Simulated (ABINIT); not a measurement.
# TaTe (Pm-3m) in ABINIT: further runs

The runs below take TaTe through relaxation of cell and atoms, single point, with LDA-PZ.

All numbers are computed with ABINIT 10.8.3 (patched build); they aren't measurements. Logs are shortened: lines on timing, memory, paths and dates and some standing lists are left out, and cuts for length are marked. The log counts tension as positive stress, the text compression.

### 1 Starting point

It takes space group Pm-3m (No. 221, cubic). The conventional cell has a = 3.617 Å, b = 3.617 Å, c = 3.617 Å, α = 90.00°, β = 90.00°, γ = 90.00°. Ta (site symmetry m-3m) is surrounded by 8 Te at 3.13 Å. Around Te (site symmetry m-3m) lie 8 Ta at 3.13 Å.

The cell was built by a generator and needn't be a form met in nature.

### 2 Relaxation of cell and atoms, LDA-PZ, spin-orbit coupling, no magnetisation

File run.abi:

```
# Pseudopotentials
pp_dirpath "./"
pseudos "Ta.hgh, Te.hgh"

# Structure
acell 6.8350365728 6.8350365728 6.8350365728
rprim
     1.0000000000     0.0000000000     0.0000000000
     0.0000000000     1.0000000000     0.0000000000
     0.0000000000     0.0000000000     1.0000000000
ntypat 2
znucl 73 52
natom 2
typat 1 2
chkprim 0
chksymtnons 0
tolsym 1.0e-6
xred
            0.0            0.0            0.0
            1/2            1/2            1/2

# Plane-wave basis
ecut 18.0
ecutsm 0.5

# k points
kptopt 1
ngkpt 5 5 5
nshiftk 1
shiftk 0.0 0.0 0.0

# Exchange and correlation
ixc 2

# Bands and occupations
nband 20
occopt 3
tsmear 0.05 eV

# Spin
nspinor 2
nspden 1
so_psp 2*1

# SCF cycle
nstep 80
tolvrs 1.0e-12

# Output
iomode 3
prteig 0
prtebands 0
prtwf 0
prtden 0

# Relaxation
ionmov 2
optcell 2
ntime 50
tolmxf 2.0e-5
dilatmx 1.08
```

Potentials or basis: HGH LDA.

Started as:

```sh
$ abinit run.abi > log 2>&1
```

run.abo:

```text
.Version 10.8.3 of ABINIT
 Symmetries : space group Pm -3 m (#221); Bravais cP (primitive cubic)
================================================================================
 Values of the parameters that define the memory need of the present run
     intxc =       0    ionmov =       2      iscf =       7    lmnmax =      10
     lnmax =      10     mgfft =      30  mpssoang =       5    mqgrid =    3001
     natom =       2  nloc_mem =       1    nspden =       1   nspinor =       2
    nsppol =       1      nsym =      48    n1xccc =       0    ntypat =       2
    occopt =       3   xclevel =       1
       mpw =        1478          nfft =       27000          nkpt =          10
================================================================================
================================================================================

--------------------------------------------------------------------------------
------------- Echo of variables that govern the present computation ------------
--------------------------------------------------------------------------------
 -outvars: echo values of preprocessed input variables --------
            acell      6.8350365728E+00  6.8350365728E+00  6.8350365728E+00 Bohr
              amu      1.80947900E+02  1.27600000E+02
          chkprim           0
      chksymtnons           0
          dilatmx      1.08000000E+00
             ecut      1.80000000E+01 Hartree
           ecutsm      5.00000000E-01 Hartree
           ionmov           2
              ixc           2
         kptrlatt        5    0    0      0    5    0      0    0    5
          kptrlen      3.41751829E+01
            natom           2
            nband          20
            ngfft          30      30      30
             nkpt          10
          nspinor           2
            nstep          80
             nsym          48
            ntime          50
           ntypat           2
           occopt           3
          optcell           2
           prtden           0
        prtebands           0
           prteig           0
            prtwf           0
          spgroup         221
           tolmxf      2.00000000E-05
           tolsym      1.00000000E-06
           tolvrs      1.00000000E-12
           tsmear      1.83746611E-03 Hartree
            typat      1  2
           xangst      0.0000000000E+00  0.0000000000E+00  0.0000000000E+00
                       1.8084727938E+00  1.8084727938E+00  1.8084727938E+00
            xcart      0.0000000000E+00  0.0000000000E+00  0.0000000000E+00
                       3.4175182864E+00  3.4175182864E+00  3.4175182864E+00
             xred      0.0000000000E+00  0.0000000000E+00  0.0000000000E+00
                       5.0000000000E-01  5.0000000000E-01  5.0000000000E-01
            znucl       73.00000   52.00000

================================================================================

 chkinp: Checking input parameters for consistency.

================================================================================
== DATASET  1 ==================================================================

--- !DatasetInfo
iteration_state: {dtset: 1, }
dimensions: {natom: 2, nkpt: 10, mband: 20, nsppol: 1, nspinor: 2, nspden: 1, mpw: 1478, }
cutoff_energies: {ecut:  18.0, pawecutdg:  -1.0, }
electrons: {nelect:   1.10000000E+01, charge:   0.00000000E+00, occopt:   3.00000000E+00, tsmear:   1.83746611E-03, }
meta: {optdriver: 0, ionmov: 2, optcell: 2, iscf: 7, paral_kgb: 0, }
...

 Exchange-correlation functional for the present dataset will be:
  LDA: Perdew-Zunger-Ceperley-Alder - ixc=2
  J.P.Perdew and A.Zunger, PRB 23, 5048 (1981)

 Real(R)+Recip(G) space primitive vectors, cartesian coordinates (Bohr,Bohr^-1):
 R(1)=  6.8350366  0.0000000  0.0000000  G(1)=  0.1463050  0.0000000  0.0000000
 R(2)=  0.0000000  6.8350366  0.0000000  G(2)=  0.0000000  0.1463050  0.0000000
 R(3)=  0.0000000  0.0000000  6.8350366  G(3)=  0.0000000  0.0000000  0.1463050
 Unit cell volume ucvol=  3.1931736E+02 bohr^3
 Angles (23,13,12)=  9.00000000E+01  9.00000000E+01  9.00000000E+01 degrees

 getcut: wavevector=  0.0000  0.0000  0.0000  ngfft=  30  30  30
         ecut(hartree)=     20.995   => boxcut(ratio)=   2.12792

--- Pseudopotential description ------------------------------------------------
- pspini: atom type   1  psp file is ./Ta.hgh
  73.00000   5.00000     10605                znucl, zion, pspdat
    3    1    2    0      2001   0.00000      pspcod,pspxc,lmax,lloc,mmax,r2well

 pspatm : COMMENT -
  the projectors are not normalized,
  so that the KB energies are not consistent with
  definition in PRB44, 8503 (1991).
  However, this does not influence the results obtained hereafter.

- pspini: atom type   2  psp file is ./Te.hgh
  52.00000   6.00000     10605                znucl, zion, pspdat
    3    1    2    0      2001   0.00000      pspcod,pspxc,lmax,lloc,mmax,r2well

 pspatm : COMMENT -
  the projectors are not normalized,
  so that the KB energies are not consistent with
  definition in PRB44, 8503 (1991).
  However, this does not influence the results obtained hereafter.

   8.96066636E+02                                ecore*ucvol(ha*bohr**3)
--------------------------------------------------------------------------------

================================================================================

=== [ionmov= 2] Broyden-Fletcher-Goldfarb-Shanno method (forces)
================================================================================

--- Iteration: ( 1/50) Internal Cycle: (1/1)
--------------------------------------------------------------------------------

---SELF-CONSISTENT-FIELD CONVERGENCE--------------------------------------------

--- !BeginCycle
iteration_state: {dtset: 1, itime: 1, icycle: 1, }
solver: {iscf: 7, nstep: 80, nline: 4, wfoptalg: 0, }
tolerances: {tolvrs: 1.00E-12, }
...

     iter   Etot(hartree)      deltaE(h)  residm     vres2
 ETOT  1  -13.275989654086    -1.328E+01 1.102E-01 4.125E+01
 ETOT  2  -13.313066038862    -3.708E-02 2.269E-02 2.897E+01
 ETOT  3  -13.322941964372    -9.876E-03 3.150E-02 3.043E-02
 ETOT  4  -13.322984339794    -4.238E-05 1.534E-03 5.973E-03
 ETOT  5  -13.322986370962    -2.031E-06 2.815E-04 8.853E-06
 ETOT  6  -13.322986375910    -4.949E-09 7.315E-05 3.529E-08
 ETOT  7  -13.322986376012    -1.013E-10 1.427E-05 2.203E-10
 ETOT  8  -13.322986376016    -4.567E-12 8.147E-06 1.302E-11
 ETOT  9  -13.322986376016    -1.616E-13 1.494E-06 3.913E-13
[... 624 lines left out ...]
 Gradient of E wrt nuclear positions in reduced coordinates (gred)
  0.00000000000000E+00  0.00000000000000E+00  0.00000000000000E+00
  0.00000000000000E+00  0.00000000000000E+00  0.00000000000000E+00
 Scale of Primitive Cell (acell) [bohr]
  6.36035118732463E+00  6.36035118732463E+00  6.36035118732463E+00
 Real space primitive translations (rprimd) [bohr]
  6.36035118732463E+00  0.00000000000000E+00  0.00000000000000E+00
  0.00000000000000E+00  6.36035118732463E+00  0.00000000000000E+00
  0.00000000000000E+00  0.00000000000000E+00  6.36035118732463E+00
 Unitary Cell Volume (ucvol) [Bohr^3]=  2.57302074513647E+02
 Angles (23,13,12)= [degrees]
  9.00000000000000E+01  9.00000000000000E+01  9.00000000000000E+01
 Lengths [Bohr]
  6.36035118732463E+00  6.36035118732463E+00  6.36035118732463E+00
 Stress tensor in cartesian coordinates (strten) [Ha/bohr^3]
 -1.51952148780277E-11  0.00000000000000E+00  0.00000000000000E+00
  0.00000000000000E+00 -1.51952235516450E-11  0.00000000000000E+00
  0.00000000000000E+00  0.00000000000000E+00 -1.51952148780277E-11
 Total energy (etotal) [Ha]= -1.33497944403800E+01

 Difference of energy with previous step (new-old):
           Absolute (Ha)=-1.02390E-09
           Relative     =-7.66976E-11

 At Broyd/MD step   7, gradients are converged :
  max grad (force/stress) = 1.5195E-09 < tolmxf= 2.0000E-05 ha/bohr (free atoms)

================================================================================

 ----iterations are completed or convergence reached----

 Mean square residual over all n,k,spin=   14.630E-07; max=  29.227E-05
 reduced coordinates (array xred) for    2 atoms
       0.000000000000      0.000000000000      0.000000000000
       0.500000000000      0.500000000000      0.500000000000
 rms dE/dt=  0.0000E+00; max dE/dt=  0.0000E+00; dE/dt below (all hartree)
    1       0.000000000000      0.000000000000      0.000000000000
    2       0.000000000000      0.000000000000      0.000000000000

 cartesian coordinates (angstrom) at end:
    1      0.00000000000000     0.00000000000000     0.00000000000000
    2      1.68287644969433     1.68287644969433     1.68287644969433

 cartesian forces (hartree/bohr) at end:
    1     -0.00000000000000    -0.00000000000000    -0.00000000000000
    2     -0.00000000000000    -0.00000000000000    -0.00000000000000
 frms,max,avg= 0.0000000E+00 0.0000000E+00   0.000E+00  0.000E+00  0.000E+00 h/b

 cartesian forces (eV/Angstrom) at end:
    1     -0.00000000000000    -0.00000000000000    -0.00000000000000
    2     -0.00000000000000    -0.00000000000000    -0.00000000000000
 frms,max,avg= 0.0000000E+00 0.0000000E+00   0.000E+00  0.000E+00  0.000E+00 e/A
 length scales=  6.360351187325  6.360351187325  6.360351187325 bohr
              =  3.365752899389  3.365752899389  3.365752899389 angstroms
 Fermi (or HOMO) energy (hartree) =   0.16469   Average Vxc (hartree)=  -0.39301
 Eigenvalues (hartree) for nkpt=  10  k points:
 kpt#   1, nband= 20, wtk=  0.00800, kpt=  0.0000  0.0000  0.0000 (reduced coord)
  -0.39615   -0.39615    0.05551    0.05551    0.05551    0.05551    0.08157    0.08157
   0.13079    0.13079    0.13079    0.13079    0.21568    0.21568    0.21568    0.21568
   0.23139    0.23139    0.25611    0.25611
      occupation numbers for kpt#   1
   1.00000    1.00000    1.00000    1.00000    1.00000    1.00000    1.00000    1.00000
   1.00000    1.00000    1.00000    1.00000    0.00000    0.00000    0.00000    0.00000
   0.00000    0.00000    0.00000    0.00000
 prteigrs : prtvol=0 or 1, do not print more k-points.

--- !EnergyTerms
iteration_state     : {dtset: 1, itime: 7, icycle: 1, }
comment             : Components of total free energy in Hartree
kinetic             :  7.18701364139272E+00
hartree             :  1.32696829375549E-01
xc                  : -3.45109360321720E+00
Ewald energy        : -1.73882933454059E+01
psp_core            :  3.48254726373704E+00
local_psp           : -1.16659045225209E+00
non_local_psp       : -2.14547248831063E+00
internal            : -1.33491921546805E+01
'-kT*entropy'       : -6.02285699443440E-04
total_energy        : -1.33497944403800E+01
total_energy_eV     : -3.63266412821630E+02
band_energy         : -3.60507297231845E-01
...

 Cartesian components of stress tensor (hartree/bohr^3)
  sigma(1 1)= -1.51952149E-11  sigma(3 2)=  0.00000000E+00
  sigma(2 2)= -1.51952236E-11  sigma(3 1)=  0.00000000E+00
  sigma(3 3)= -1.51952149E-11  sigma(2 1)=  0.00000000E+00

-Cartesian components of stress tensor (GPa)         [Pressure=  4.4706E-07 GPa]
- sigma(1 1)= -4.47058656E-07  sigma(3 2)=  0.00000000E+00
- sigma(2 2)= -4.47058912E-07  sigma(3 1)=  0.00000000E+00
- sigma(3 3)= -4.47058656E-07  sigma(2 1)=  0.00000000E+00

== END DATASET(S) ==============================================================
================================================================================

 -outvars: echo values of variables after computation  --------
            acell      6.3603511873E+00  6.3603511873E+00  6.3603511873E+00 Bohr
           etotal     -1.3349794440E+01
            fcart     -0.0000000000E+00 -0.0000000000E+00 -0.0000000000E+00
                      -0.0000000000E+00 -0.0000000000E+00 -0.0000000000E+00
           strten     -1.5195214878E-11 -1.5195223552E-11 -1.5195214878E-11
                       0.0000000000E+00  0.0000000000E+00  0.0000000000E+00
           xangst      0.0000000000E+00  0.0000000000E+00  0.0000000000E+00
                       1.6828764497E+00  1.6828764497E+00  1.6828764497E+00
             xred      0.0000000000E+00  0.0000000000E+00  0.0000000000E+00
                       5.0000000000E-01  5.0000000000E-01  5.0000000000E-01
 Calculation completed.
```

Run time: 1.9 min. Hardware: 1 thread of Arm Neoverse V1, shared host; peak memory 0.06 GiB.

What came out:

* Free energy: -363.2664 eV
* Relaxed volume: 19.06 Å³/atom
* Relaxed cell: a = 3.366 Å, b = 3.366 Å, c = 3.366 Å, α = 90.00°, β = 90.00°, γ = 90.00°
* Space group after relaxing (to 0.05 Å): Pm-3m (No. 221)
* Energy gained by relaxing: 364.7 meV/atom
* Ionic steps: 7
* Pressure after relaxing: 0.0 GPa
* Band gap on the k mesh: none (metal or under the smearing width)

The path:
| step | energy change (eV) | largest force (eV/Å) | pressure (GPa) | volume (Å³) |
| --- | --- | --- | --- | --- |
| 1 | 0.0000 | 0.0000 | -20.73 | 47.32 |
| 2 | -0.3482 | 0.0000 | -16.95 | 44.38 |
| 3 | -0.6337 | 0.0000 | 12.81 | 35.57 |
| 4 | -0.7247 | 0.0000 | -2.45 | 38.74 |
| 5 | -0.7294 | 0.0000 | -0.23 | 38.18 |
| 6 | -0.7295 | 0.0000 | 0.01 | 38.13 |
| 7 | -0.7295 | 0.0000 | 0.00 | 38.13 |

Final structure:
```cif
data_structure
_symmetry_space_group_name_H-M 'P 1'
_symmetry_Int_Tables_number 1
_cell_length_a 3.3658
_cell_length_b 3.3658
_cell_length_c 3.3658
_cell_angle_alpha 90.000
_cell_angle_beta 90.000
_cell_angle_gamma 90.000
_cell_volume 38.13
loop_
_atom_site_label
_atom_site_type_symbol
_atom_site_fract_x
_atom_site_fract_y
_atom_site_fract_z
_atom_site_occupancy
Ta1 Ta 0.00000 0.00000 0.00000 1
Te1 Te 0.50000 0.50000 0.50000 1
```

Caveat: the volume moved by over 15 %; HGH potentials are hard and often keep d shells in the core, so these values are rough.

### 3 Single point, LDA-PZ, spin-orbit coupling, no magnetisation (cell relaxed)

File run.abi:

```
# Pseudopotentials
pp_dirpath "./"
pseudos "Ta.hgh, Te.hgh"

# Structure
acell 3.3657529 3.3657529 3.3657529 Angstrom
rprim
     1.0000000000     0.0000000000     0.0000000000
     0.0000000000     1.0000000000     0.0000000000
     0.0000000000     0.0000000000     1.0000000000
ntypat 2
znucl 73 52
natom 2
typat 1 2
xred
     0.0000000000     0.0000000000     0.0000000000
     0.5000000000     0.5000000000     0.5000000000
chkprim 0
chksymtnons 0
tolsym 1.0e-6

# Plane-wave basis
ecut 18.0

# k points
kptopt 1
ngkpt 5 5 5
nshiftk 1
shiftk 0.0 0.0 0.0

# Exchange and correlation
ixc 2

# Bands and occupations
nband 20
occopt 3
tsmear 0.00183747

# Spin
nspinor 2
nspden 1
so_psp 2*1

# SCF cycle
nstep 100
tolvrs 1.0e-10

# Output
iomode 3
prtwf 0
prteig 0
prtebands 0
enunit 2
prtvol 2
prtden 1
prtvha 1
prtvclmb 1
prtpot 1
```

Potentials or basis: HGH LDA.

Started as:

```sh
$ abinit run.abi > log 2>&1
```

Run time: 12 s. Hardware: 1 thread of Arm Neoverse V1, shared host; peak memory 0.07 GiB.

The run converged. Its results:

* Free energy: -363.2678 eV
* Pressure: -0.3 GPa
* Band gap on the k mesh: none (metal or under the smearing width)
* Valence electrons inside the program's atomic spheres: Ta 1.75; Te 2.14

Levels at points of the mesh, in eV from the Fermi level:
```csv
k point,band 8,band 9,band 10,band 11,band 12,band 13,band 14,band 15,band 16,band 17
"(0.00, 0.00, 0.00)",-2.26,-0.92,-0.92,-0.92,-0.92,1.39,1.39,1.39,1.39,1.81
```

Caveat: the k mesh is coarse (spacing up to 0.37 Å⁻¹), so the values aren't converged; HGH potentials are hard and often keep d shells in the core, so these values are rough.
